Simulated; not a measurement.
## Gaps and volumes of ordered (Ga,In)N (zincblende)

Small ordered supercells, each relaxed with r2SCAN; x is the share of In. They stand for particular orderings, not for the random alloy. All cells are spin-unpolarised, without nuclear motion, and some may be hypothetical.

- InGa3N4 (Cm, 8 atoms): space group Cm (No. 8), monoclinic; a = 10.843 Å, b = 3.260 Å, c = 5.677 Å, β = 99.9° in the conventional setting, 12.35 Å³ an atom. Ga has 4 N at 1.94–2.00 Å; Ga has 4 N at 1.93–1.99 Å; Ga has 4 N at 1.92–1.97 Å; In has 4 N at 2.11–2.15 Å; N has 3 Ga at 1.98–1.99 Å and 1 In at 2.15 Å; N has 4 Ga at 1.97–2.00 Å; N has 3 Ga at 1.94–1.95 Å and 1 In at 2.12 Å; N has 2 Ga at 1.92–1.93 Å and 2 In at 2.11 Å.
- InGa3N4 (Pmm2, 8 atoms): space group Pmm2 (No. 25), orthorhombic; a = 3.256 Å, b = 6.553 Å, c = 4.622 Å in the conventional setting, 12.33 Å³ an atom. Around Ga lie 4 N at 1.95–1.98 Å; around N lie 3 Ga at 1.94–1.96 Å and 1 In at 2.14 Å; around Ga lie 4 N at 1.94–1.98 Å; around N lie 4 Ga at 1.98 Å; around In lie 4 N at 2.12–2.14 Å; around N lie 2 Ga at 1.95 Å and 2 In at 2.12 Å.
- InGaN2 (R3m, 4 atoms): space group R3m (No. 160), trigonal; a = 3.354 Å, c = 16.571 Å in the conventional setting, 13.46 Å³ an atom. Ga is surrounded by 4 N at 1.92–2.03 Å; In is surrounded by 4 N at 2.11–2.17 Å; N is surrounded by 3 Ga at 2.03 Å and 1 In at 2.17 Å; N is surrounded by 1 Ga at 1.92 Å and 3 In at 2.11 Å.
- InGaN2 (P-4m2, 8 atoms): it is tetragonal, P-4m2 (No. 115); conventional cell a = 3.342 Å, c = 9.569 Å, 13.36 Å³ an atom. Ga has 4 N at 1.97–1.98 Å; N has 4 Ga at 1.98 Å; N has 2 Ga at 1.97 Å and 2 In at 2.14 Å; In has 4 N at 2.14 Å; N has 4 In at 2.14 Å.
- In2GaN3 (I-4m2, 6 atoms): space group I-4m2 (No. 119), tetragonal; conventional cell a = 3.402 Å, c = 14.605 Å, 14.09 Å³ an atom. Around Ga lie 4 N at 1.99 Å; around N lie 2 Ga at 1.99 Å and 2 In at 2.15 Å; around In lie 4 N at 2.15 Å; around N lie 4 In at 2.15 Å.
- In3GaN4 (Amm2, 8 atoms): the symmetry is Amm2 (No. 38, orthorhombic); conventional cell a = 3.442 Å, b = 6.898 Å, c = 9.770 Å, 14.50 Å³ an atom. Ga has 4 N at 1.97–2.04 Å; In has 4 N at 2.12–2.20 Å; In has 4 N at 2.11–2.16 Å; N has 2 Ga at 2.04 Å and 2 In at 2.20 Å; N has 1 Ga at 1.97 Å and 3 In at 2.16 Å; N has 4 In at 2.11–2.12 Å.
- In3GaN4 (Pmm2, 8 atoms): space group Pmm2 (No. 25), orthorhombic; a = 3.434 Å, b = 6.908 Å, c = 4.874 Å in the conventional setting, 14.45 Å³ an atom. Around Ga lie 4 N at 1.96–2.01 Å; around N lie 2 Ga at 2.01 Å and 2 In at 2.17 Å; around In lie 4 N at 2.14–2.17 Å; around N lie 1 Ga at 1.96 Å and 3 In at 2.15–2.17 Å; around N lie 4 In at 2.14 Å.

d is direct, i indirect.
```tsv
cell	x	volume (Å³/atom)	gap, PBE (eV)	gap, r2SCAN (eV)	gap, HSE06 (eV)
InGa3N4 (Cm, 8 atoms)	0.250	12.35	0.87 d (Γ)	1.22 d (Γ)	2.00 d (Γ)
InGa3N4 (Pmm2, 8 atoms)	0.250	12.33	0.90 d (Γ)	1.26 d (Γ)	2.05 d (Γ)
InGaN2 (R3m, 4 atoms)	0.500	13.46	0.23 d (Γ)	0.53 d (Γ)	1.25 d (Γ)
InGaN2 (P-4m2, 8 atoms)	0.500	13.36	0.32 d (Γ)	0.63 d (Γ)	1.36 d (Γ)
In2GaN3 (I-4m2, 6 atoms)	0.667	14.09	0.03 d (Γ)	0.32 d (Γ)	1.01 d (Γ)
In3GaN4 (Amm2, 8 atoms)	0.750	14.50	0	0.14 d (Γ)	0.82 d (Γ)
In3GaN4 (Pmm2, 8 atoms)	0.750	14.45	0	0.20 d (Γ)	0.89 d (Γ)
```

**Question.** Which of the orderings at x = 0.500 has the lowest r2SCAN energy?

**Answer.** InGaN2 (P-4m2, 8 atoms); above it InGaN2 (R3m, 4 atoms) by 33 meV an atom.

**Question.** Which of the orderings at x = 0.750 has the lowest r2SCAN energy?

**Answer.** In3GaN4 (Pmm2, 8 atoms); above it In3GaN4 (Amm2, 8 atoms) by 18 meV an atom.

Spin-orbit coupling is left out, which matters wherever the heavy atoms make up the band edges.

Gaps or overlaps of about a tenth of an eV are at the limit of these meshes: between the points read a gap can be smaller or closed.

The meshes of the hybrids are coarse, so their gaps aren't converged to the digits shown.

Wall times with 4 to 8 atoms in the input: PBE band structure (7 runs), 4.6 to 21 s each on 2 to 4 threads; r2SCAN single point (7 runs), 9.5 to 36 s each on 2 to 4 threads; PBE relaxation (6 runs), 26 s to 2.3 min each on 2 to 4 threads; r2SCAN relaxation (7 runs), 37 s to 1.9 min each on 2 to 4 threads; HSE06 single point (7 runs), 72 s to 5.2 min each on 2 to 4 threads, plus one NVIDIA H100 GPU for one of the runs. They ran on 2 to 4 threads of various AMD EPYC, Arm Neoverse and Intel Xeon processors, plus one NVIDIA H100 GPU for one of the runs. Launch command of the longest: `dft run input.yaml --threads 4 --pin off --max-ram 6451MiB --backend cpu --events-out ev --progress --plain --runs-dir out`. The times give a sense of scale, and aren't a controlled comparison. The hosts were shared, so the times are rough. The program was a development build.
